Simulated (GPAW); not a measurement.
Crystal: RhO2.

```
CELL_PARAMETERS angstrom
0.00000 2.39676 2.39676
2.39676 0.00000 2.39676
2.39676 2.39676 0.00000
ATOMIC_POSITIONS crystal
Rh 0.00000 0.00000 0.00000
O 0.25000 0.25000 0.25000
O 0.75000 0.75000 0.75000
```

The cell comes from a database or a generator and needn't be the stable form of this composition.

* Program: GPAW 26.7.0
* Task: relaxation of cell and atoms
* Functional: PBE
* Potentials or basis: GPAW PAW data sets (gpaw-data 1.2.1)
* Cutoff: 800 eV
* Basis: pw
* k mesh: 10 × 10 × 10
* Occupations: fermi-dirac, width 0.05 eV
* Spin: no spin polarisation

At the start: pressure 25.7 GPa; volume 9.18 Å³/atom.

Task: Where does the relaxation end?

Result: Over 4 steps the energy falls by 60.8 meV/atom and the volume is 9.98 Å³/atom (+8.7 %); space group Fm-3m (No. 225, to 0.05 Å).

The path:
```tsv
step	energy change (eV)	largest force (eV/Å)	pressure (GPa)	volume (Å³)
1	0.0000	0.0000	25.70	27.54
2	-0.0810	0.0000	18.36	28.12
3	-0.1811	0.0000	1.67	29.76
4	-0.1823	0.0000	0.14	29.94
```

Final structure:
```
Rh O
1.0
     0.00000    2.46467    2.46467
     2.46467    0.00000    2.46467
     2.46467    2.46467    0.00000
Rh O
1 2
Direct
  0.00000 0.00000 0.00000
  0.25000 0.25000 0.25000
  0.75000 0.75000 0.75000
```

Caveat: the real-space grid changes only in steps as the cell moves; an odd number of electrons without spin polarisation forces a metal; a magnetic or distorted state may lie lower.

Timing: the PBE cell relaxation behind this (3 atoms in its input) needed 2.2 min on one thread of Arm Neoverse V2. The host was shared with other jobs, which can slow a run.
